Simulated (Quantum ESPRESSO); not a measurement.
# TePb (Fm-3m): modes at Γ and the response to a field, part 2 of 4

Aim: the zone-centre modes of TePb (Fm-3m).

Quantum ESPRESSO 7.5; DFT LDA, scalar-relativistic, plane waves, JTH PAW pseudopotentials.

So far. Step 2 (A probe with smearing): A gap of 0.63 eV opens on this mesh, so the crystal is taken as an insulator; the start stands at -1.9 GPa. Step 4 (Self-consistent run for the response): The cell stands at -0.16 GPa, close enough for phonons.

### 5. Linear response at Γ

At q = 0 one unit cell holds all displacements; symmetry groups them into irreducible representations that are solved one by one. The response to a field gives ε∞ and the Born charges, which polar modes need.

Input file ph.in:

```
phonons
&inputph
   prefix = 'x'
   outdir = './tmp'
   fildyn = 'g.dyn'
   tr2_ph = 1.0d-18
   epsil = .true.
/
0.000000000000 0.000000000000 0.000000000000
```

The run is started by

```console
$ OMP_NUM_THREADS=1 mpirun -n 4 ph.x -nk 4 -in ph.in > ph.out
```

What it wrote:

```text
[banners, grids, parts of the stress and lines that vanish by symmetry left out]
[banner, memory and clock lines left out]
Program PHONON v.7.5

     ./tmp/x.save/

     file Te.upf: wavefunction(s)  0S 0P renormalized
     file Pb.upf: wavefunction(s)  0S 6P 0P 5D 0D renormalized

     IMPORTANT: XC functional enforced from input :
     Exchange-correlation= PW
                           (   1   4   0   0   0   0   0)
     Any further DFT definition will be discarded
     Please, verify this is what you really want

     G-vector sticks info

     negative rho (up, down):  6.178E-03 0.000E+00
     Reading collected, re-writing distributed wavefunctions in ./tmp/

     Number and degeneracy of irreps per q-point
       N         xq(1)         xq(2)         xq(3)   N irreps
       1   0.000000000   0.000000000   0.000000000       2
        3   3

     Calculation of q =    0.0000000   0.0000000   0.0000000

     phonons

     bravais-lattice index     =            0
     lattice parameter (alat)  =       8.5238  a.u.
     unit-cell volume          =     437.9072 (a.u.)^3
     number of atoms/cell      =            2
     number of atomic types    =            2
     kinetic-energy cut-off    =      50.0000  Ry
     charge density cut-off    =     400.0000  Ry
     convergence threshold     =      1.0E-18
     beta                      =       0.7000
     number of iterations used =            4
     Exchange-correlation= PW
                           (   1   4   0   0   0   0   0)

     celldm(1)=    8.52378  celldm(2)=    0.00000  celldm(3)=    0.00000
     celldm(4)=    0.00000  celldm(5)=    0.00000  celldm(6)=    0.00000

     crystal axes: (cart. coord. in units of alat)
               a(1) = ( -0.7071  0.0000  0.7071 )
               a(2) = (  0.0000  0.7071  0.7071 )
               a(3) = ( -0.7071  0.7071  0.0000 )

     reciprocal axes: (cart. coord. in units 2 pi/alat)
               b(1) = ( -0.7071 -0.7071  0.7071 )
               b(2) = (  0.7071  0.7071  0.7071 )
               b(3) = ( -0.7071  0.7071 -0.7071 )

     Atoms inside the unit cell:

     Cartesian axes

     site n.  atom      mass           positions (alat units)
        1  Te    127.6000   tau(    1) = (   -0.70711    0.70711    0.70711  )
        2  Pb    207.2000   tau(    2) = (    0.00000    0.00000    0.00000  )

     Computing dynamical matrix for
                    q = (   0.0000000   0.0000000   0.0000000 )

     49 Sym.Ops. (with q -> -q+G )

     G cutoff =  736.1477  (  58887 G-vectors)     FFT grid: ( 60, 60, 60)
     G cutoff =  368.0739  (  20875 G-vectors)  smooth grid: ( 40, 40, 40)
     number of k points=    29
                       cart. coord. in units 2pi/alat
        k(    1) = (   0.0000000   0.0000000   0.0000000), wk =   0.0039062
        k(    2) = (  -0.0883883   0.0883883  -0.0883883), wk =   0.0312500
        k(    3) = (  -0.1767767   0.1767767  -0.1767767), wk =   0.0312500
        [... further k-points left out ...]

     PseudoPot. # 1 for Te read from file:
     ./pseudo/Te.upf
     Pseudo is Projector augmented-wave + core cor, Zval =  6.0
     Shape of augmentation charge: SINC**2
     Using radial grid of 1093 points,  4 beta functions with:
                l(1) =   0
                l(2) =   0
                l(3) =   1
                l(4) =   1
     Q(r) pseudized with 0 coefficients

     PseudoPot. # 2 for Pb read from file:
     ./pseudo/Pb.upf
     Pseudo is Projector augmented-wave + core cor, Zval = 14.0
     Shape of augmentation charge: BESSEL
     Using radial grid of 1130 points,  6 beta functions with:
                l(1) =   0
                l(2) =   0
                l(3) =   1
                l(4) =   1
                l(5) =   2
                l(6) =   2
     Q(r) pseudized with 0 coefficients

     Mode symmetry, O_h (m-3m)  point group:

     Electric field:
     Dielectric constant
     Born effective charges as d Force / d E

     Atomic displacements:
     There are    2 irreducible representations

     Representation     1      3 modes -  To be done

     Representation     2      3 modes -  To be done

     Alpha used in Ewald sum =   2.8000

     negative rho (up, down):  6.178E-03 0.000E+00

     Electric Fields Calculation

      iter #   1   av.it.:   8.9
      thresh= 1.000E-02 alpha_mix =  0.700 |ddv_scf|^2 =  1.207E-07

      iter #   2   av.it.:  17.1
      thresh= 3.475E-05 alpha_mix =  0.700 |ddv_scf|^2 =  3.613E-09

      iter #   3   av.it.:  17.0
      thresh= 6.011E-06 alpha_mix =  0.700 |ddv_scf|^2 =  8.813E-11

      iter #   4   av.it.:  17.1
      thresh= 9.388E-07 alpha_mix =  0.700 |ddv_scf|^2 =  2.582E-12

      iter #   5   av.it.:  17.0
      thresh= 1.607E-07 alpha_mix =  0.700 |ddv_scf|^2 =  1.346E-13

      iter #   6   av.it.:  16.7
      thresh= 3.669E-08 alpha_mix =  0.700 |ddv_scf|^2 =  1.188E-16

      iter #   7   av.it.:  16.9
      thresh= 1.090E-09 alpha_mix =  0.700 |ddv_scf|^2 =  8.258E-18

      iter #   8   av.it.:  17.1
      thresh= 2.874E-10 alpha_mix =  0.700 |ddv_scf|^2 =  1.240E-20

     End of electric fields calculation

          Dielectric constant in cartesian axis

          (      35.813423710       0.000000000       0.000000000 )
          (       0.000000000      35.813423710      -0.000000000 )
          (       0.000000000      -0.000000000      35.813423710 )

          Effective charges (d Force / dE) in cartesian axis without acoustic sum rule applied (asr)

           atom    1  Te    Mean Z*:       -5.98845
      Ex  (       -5.98845        0.00000       -0.00000 )
      Ey  (        0.00000       -5.98845        0.00000 )
      Ez  (       -0.00000        0.00000       -5.98845 )
           atom    2  Pb    Mean Z*:        5.89088
      Ex  (        5.89088        0.00000        0.00000 )
      Ey  (        0.00000        5.89088       -0.00000 )
      Ez  (        0.00000       -0.00000        5.89088 )

          Effective charges Sum: Mean:       -0.09757
             -0.09757        0.00000       -0.00000
              0.00000       -0.09757       -0.00000
              0.00000       -0.00000       -0.09757

          Effective charges (d Force / dE) in cartesian axis with asr applied:
           atom    1  Te    Mean Z*:       -5.93967
      E*x (       -5.93967        0.00000       -0.00000 )
      E*y (        0.00000       -5.93967        0.00000 )
      E*z (       -0.00000        0.00000       -5.93967 )
           atom    2  Pb    Mean Z*:        5.93967
      E*x (        5.93967       -0.00000        0.00000 )
      E*y (       -0.00000        5.93967       -0.00000 )
      E*z (        0.00000       -0.00000        5.93967 )

     Representation #   1 modes #   1   2   3

     Self-consistent Calculation

      iter #   1   av.it.:  10.4
      thresh= 1.000E-02 alpha_mix =  0.700 |ddv_scf|^2 =  6.355E-07

      iter #   2   av.it.:  17.8
      thresh= 7.972E-05 alpha_mix =  0.700 |ddv_scf|^2 =  9.231E-08

      iter #   3   av.it.:  17.4
      thresh= 3.038E-05 alpha_mix =  0.700 |ddv_scf|^2 =  4.037E-10

      iter #   4   av.it.:  16.9
      thresh= 2.009E-06 alpha_mix =  0.700 |ddv_scf|^2 =  1.753E-11

      iter #   5   av.it.:  17.2
      thresh= 4.187E-07 alpha_mix =  0.700 |ddv_scf|^2 =  7.541E-14

      iter #   6   av.it.:  17.7
      thresh= 2.746E-08 alpha_mix =  0.700 |ddv_scf|^2 =  3.332E-16

      iter #   7   av.it.:  16.4
      thresh= 1.825E-09 alpha_mix =  0.700 |ddv_scf|^2 =  2.002E-17

      iter #   8   av.it.:  16.9
      thresh= 4.474E-10 alpha_mix =  0.700 |ddv_scf|^2 =  5.195E-21

     End of self-consistent calculation

     Convergence has been achieved

     Representation #   2 modes #   4   5   6

     Self-consistent Calculation

      iter #   1   av.it.:   6.1
      thresh= 1.000E-02 alpha_mix =  0.700 |ddv_scf|^2 =  1.262E-08

      iter #   2   av.it.:  17.1
      thresh= 1.123E-05 alpha_mix =  0.700 |ddv_scf|^2 =  1.540E-09

      iter #   3   av.it.:  17.3
      thresh= 3.924E-06 alpha_mix =  0.700 |ddv_scf|^2 =  1.978E-11

      iter #   4   av.it.:  17.5
      thresh= 4.447E-07 alpha_mix =  0.700 |ddv_scf|^2 =  2.672E-13

      iter #   5   av.it.:  17.5
      thresh= 5.169E-08 alpha_mix =  0.700 |ddv_scf|^2 =  5.477E-15

      iter #   6   av.it.:  17.5
      thresh= 7.401E-09 alpha_mix =  0.700 |ddv_scf|^2 =  2.000E-17

      iter #   7   av.it.:  17.3
      thresh= 4.472E-10 alpha_mix =  0.700 |ddv_scf|^2 =  7.754E-19

     End of self-consistent calculation

     Convergence has been achieved

     Number of q in the star =    1
     List of q in the star:
          1   0.000000000   0.000000000   0.000000000

          Dielectric constant in cartesian axis

          (      35.813423710       0.000000000       0.000000000 )
          (       0.000000000      35.813423710      -0.000000000 )
          (       0.000000000      -0.000000000      35.813423710 )

          Effective charges (d Force / dE) in cartesian axis without acoustic sum rule applied (asr)

           atom    1  Te    Mean Z*:       -5.98845
      Ex  (       -5.98845        0.00000       -0.00000 )
      Ey  (        0.00000       -5.98845        0.00000 )
      Ez  (       -0.00000        0.00000       -5.98845 )
           atom    2  Pb    Mean Z*:        5.89088
      Ex  (        5.89088        0.00000        0.00000 )
      Ey  (        0.00000        5.89088       -0.00000 )
      Ez  (        0.00000       -0.00000        5.89088 )

          Effective charges Sum: Mean:       -0.09757
             -0.09757        0.00000       -0.00000
              0.00000       -0.09757       -0.00000
              0.00000       -0.00000       -0.09757

          Effective charges (d Force / dE) in cartesian axis with asr applied:
           atom    1  Te    Mean Z*:       -5.93967
      E*x (       -5.93967        0.00000       -0.00000 )
      E*y (        0.00000       -5.93967        0.00000 )
      E*z (       -0.00000        0.00000       -5.93967 )
           atom    2  Pb    Mean Z*:        5.93967
      E*x (        5.93967       -0.00000        0.00000 )
      E*y (       -0.00000        5.93967       -0.00000 )
      E*z (        0.00000       -0.00000        5.93967 )

     Diagonalizing the dynamical matrix

     q = (    0.000000000   0.000000000   0.000000000 )

 **************************************************************************
     freq (    1) =      -0.017995 [THz] =      -0.600253 [cm-1]
     freq (    2) =      -0.017995 [THz] =      -0.600253 [cm-1]
     freq (    3) =      -0.017995 [THz] =      -0.600253 [cm-1]
     freq (    4) =       1.251011 [THz] =      41.729227 [cm-1]
     freq (    5) =       1.251011 [THz] =      41.729227 [cm-1]
     freq (    6) =       1.251011 [THz] =      41.729227 [cm-1]
 **************************************************************************

     Mode symmetry, O_h (m-3m)  point group:

     freq (   1-   3) =         -0.6  [cm-1]   --> T_1u G_15  G_4- I
     freq (   4-   6) =         41.7  [cm-1]   --> T_1u G_15  G_4- I
```

Elapsed: 2.9 min, on 4 MPI ranks of Arm Neoverse V1, shared host; 12 min of CPU time.

This step gave:

```yaml
miss_of_the_charge_sum_rule: 0.09757 e
largest_acoustic_frequency_at_the_zone_centre_before_the_sum_rule: -0.6 cm⁻¹
highest_optical_zone_centre_mode_no_lo_to_term: 41.73 cm⁻¹
lowest_optical_zone_centre_mode: 41.73 cm⁻¹
mean_high_frequency_dielectric_constant: 35.81
largest_born_charge_in_size_third_of_the_trace: 5.988 e
```

Born charge (rows field, columns displacement), before the sum rule (e), principal values of the symmetric part by kind of site:

```
atom  atoms with these values    low  middle   high   mean
 Te1                        1  -5.99   -5.99  -5.99  -5.99
 Pb2                        1   5.89    5.89   5.89   5.89
```

In full for Te1:

```
-5.99  0.00  0.00
 0.00 -5.99  0.00
 0.00  0.00 -5.99
```

High-frequency dielectric tensor:

```
35.81  0.00  0.00
 0.00 35.81  0.00
 0.00  0.00 35.81
```

The acoustic modes at Γ come out as far as 0.6 cm⁻¹ from zero, where they should vanish, a small numerical error; the Born charges miss their sum rule by 0.098 e, too much: mesh or cutoff is short for the field response.

### 6. Zone-centre analysis

A rigid shift of the crystal must cost nothing, but grids and finite bases break this; the acoustic sum rule is imposed before the matrix is diagonalised again. With Born charges the intensities follow, and the static dielectric tensor.

Input file dynmat.in:

```
&input
   fildyn = 'g.dyn'
   asr = 'simple'
   fileig = 'dynmat.eig'
   lperm = .true.
/
```

The run is started by

```console
$ dynmat.x -in dynmat.in > dynmat.out
```

What it wrote:

```text
[banner, memory and clock lines left out]
Program DYNMAT v.7.5

     Reading Dynamical Matrix from file g.dyn
     ...Force constants read
     ...epsilon and Z* read
     A direction for q was not specified:TO-LO splitting will be absent

     Polarizability (A^3 units)
     multiply by 0.079337 for Clausius-Mossotti correction
       179.772131    0.000000    0.000000
         0.000000  179.772131   -0.000000
         0.000000   -0.000000  179.772131

     IR activities are in (D/A)^2/amu units

# mode   [cm-1]    [THz]      IR
    1      0.00    0.0000    0.0000
    2      0.00    0.0000    0.0000
    3      0.00    0.0000    0.0000
    4     41.74    1.2512   10.3071
    5     41.74    1.2512   10.3071
    6     41.74    1.2512   10.3071

Electronic dielectric permittivity tensor (relative, adimensional)
        35.813424    0.000000    0.000000
         0.000000   35.813424   -0.000000
         0.000000   -0.000000   35.813424

 ... with zone-center polar mode contributions
       230.303397    0.000000    0.000000
         0.000000  230.303397   -0.000000
         0.000000   -0.000000  230.303397
```

The job ended after 0.45 s (1 thread).

Numbers from this step:

| Property | Result |
| --- | --- |
| highest optical zone-centre mode (no LO-TO term) | 41.74 cm⁻¹ |
| lowest optical zone-centre mode | 41.74 cm⁻¹ |
| mean static dielectric constant | 230.3 |

Unit eigenvectors of the mass-weighted matrix after the sum rule; no LO-TO term. Modes at Γ, with each element's share of the kinetic energy:

| mode | frequency (cm⁻¹) | symmetry | Te % | Pb % |
| --- | --- | --- | --- | --- |
| 1 | 0.0 | acoustic | 38 | 62 |
| 2 | 0.0 | acoustic | 38 | 62 |
| 3 | 0.0 | acoustic | 38 | 62 |
| 4 | 41.7 | T1u | 62 | 38 |
| 5 | 41.7 | T1u | 62 | 38 |
| 6 | 41.7 | T1u | 62 | 38 |

Displacements in mode 4 (41.7 cm⁻¹), the largest set to 1:
```
Te1  0.00  0.00  1.00
Pb2  0.00  0.00 -0.62
```

Degenerate modes summed, no LO-TO term. Infrared lines, with heights relative to the strongest:

```
position (cm⁻¹)  lines merged  label  IR intensity, relative
             42             3    T1u                     100
```

Static dielectric tensor (ions relaxed, fixed cell):

```
230.3   0.0   0.0
  0.0 230.3   0.0
  0.0   0.0 230.3
```

The rule moves no optical mode by more than 0.1 cm⁻¹.

### 7. Modes along a direction of q (1 0 0)

A longitudinal polar mode sets up a macroscopic field that stiffens it; the term hangs on the direction from which q goes to zero.

Input file dynmat.in:

```
&input
   fildyn = 'g.dyn'
   asr = 'simple'
   fileig = 'dynmat.eig'
   q(1) = 1.0
   q(2) = 0.0
   q(3) = 0.0
/
```

The run is started by

```console
$ dynmat.x -in dynmat.in > dynmat.out
```

What it wrote:

```text
[banner, memory and clock lines left out]
Program DYNMAT v.7.5

     Reading Dynamical Matrix from file g.dyn
     ...Force constants read
     ...epsilon and Z* read

     Polarizability (A^3 units)
     multiply by 0.079337 for Clausius-Mossotti correction
       179.772131    0.000000    0.000000
         0.000000  179.772131   -0.000000
         0.000000   -0.000000  179.772131

     IR activities are in (D/A)^2/amu units

# mode   [cm-1]    [THz]      IR
    1     -0.00   -0.0000    0.0000
    2      0.00    0.0000    0.0000
    3      0.00    0.0000    0.0000
    4     41.74    1.2512   10.3071
    5     41.74    1.2512   10.3071
    6    105.84    3.1729   10.3071
```

The job ended after 0.45 s (1 thread).

Read from the output:

```
highest mode moved by the LO-TO term : 105.8 cm⁻¹
```

Zone-centre frequencies as printed; negative means imaginary. Modes:

```csv
mode,frequency (cm⁻¹)
1,0
2,0
3,0
4,41.74
5,41.74
6,105.8
```

The field moves one mode, from 42 to 106 cm⁻¹; the others stay.

### 8. Self-consistent run for the response, volume × 0.94

Bonds stiffen under compression, so frequencies follow the volume; the atoms are not relaxed anew.

Input file scf.in:

```
&control
   calculation = 'scf'
   prefix = 'x'
   outdir = './tmp'
   pseudo_dir = './pseudo'
   tprnfor = .true.
   tstress = .true.
/
&system
   ibrav = 0
   nat = 2
   ntyp = 2
   ecutwfc = 50.0
   ecutrho = 400.0
   occupations = 'fixed'
   nbnd = 12
/
&electrons
   conv_thr = 1.0d-12
   mixing_beta = 0.7
   electron_maxstep = 100
/
ATOMIC_SPECIES
 Te    127.6000  Te.upf
 Pb    207.2000  Pb.upf
CELL_PARAMETERS angstrom
    -3.124360347    0.000000000    3.124360347
     0.000000000    3.124360347    3.124360347
    -3.124360347    3.124360347    0.000000000
ATOMIC_POSITIONS crystal
 Te     0.500000000   0.500000000   0.500000000
 Pb     0.000000000   0.000000000   0.000000000
K_POINTS automatic
 8 8 8 0 0 0
```

The run is started by

```console
$ OMP_NUM_THREADS=1 mpirun -n 4 pw.x -nk 4 -in scf.in > scf.out
```

What it wrote:

```text
[banners, grids, parts of the stress and lines that vanish by symmetry left out]
[banner, memory and clock lines left out]
Program PWSCF v.7.5

[...]
kinetic-energy cutoff     =      50.0000  Ry
     charge density cutoff     =     400.0000  Ry
     scf convergence threshold =      1.0E-12
[...]
Exchange-correlation= SLA PW NOGX NOGC
                           (   1   4   0   0   0   0   0)
[...]
48 Sym. Ops., with inversion, found
[...]
number of k points=    29
[...]
End of self-consistent calculation
[...]
highest occupied, lowest unoccupied level (ev):     8.3199    8.7040
!    total energy              =   -1199.55240936 Ry
[...]
convergence has been achieved in  16 iterations
[...]
atom    1 type  1   force =    -0.00000000   -0.00000000    0.00000000
     atom    2 type  2   force =     0.00000000    0.00000000   -0.00000000
     Total force =     0.000000     Total SCF correction =     0.000000
[...]
total   stress  (Ry/bohr**3)                   (kbar)     P=       33.20
[...]
XML data file, charge density, pseudopotentials, collected wavefunctions
```

Elapsed: 13 s, on 4 MPI ranks; 51 s of CPU time.

This step gave:

```yaml
volume_per_atom: 30.50 Å³
pressure: 3.320 GPa
gap_on_the_k_mesh: 0.3841 eV
```

(Continued in part 3 of 4.)

[Host names and launcher messages were left out of these logs when they were recorded.]

[Logs are printed without paths, hosts, clocks, repeated set-up lines and the standing remarks that a program may print on its own settings, such as how far it seeks lower states.]

[Hosts, paths, dates, database ids (printed as entryN), source tags and the programs' standing remarks are cut or masked in the printed files.]
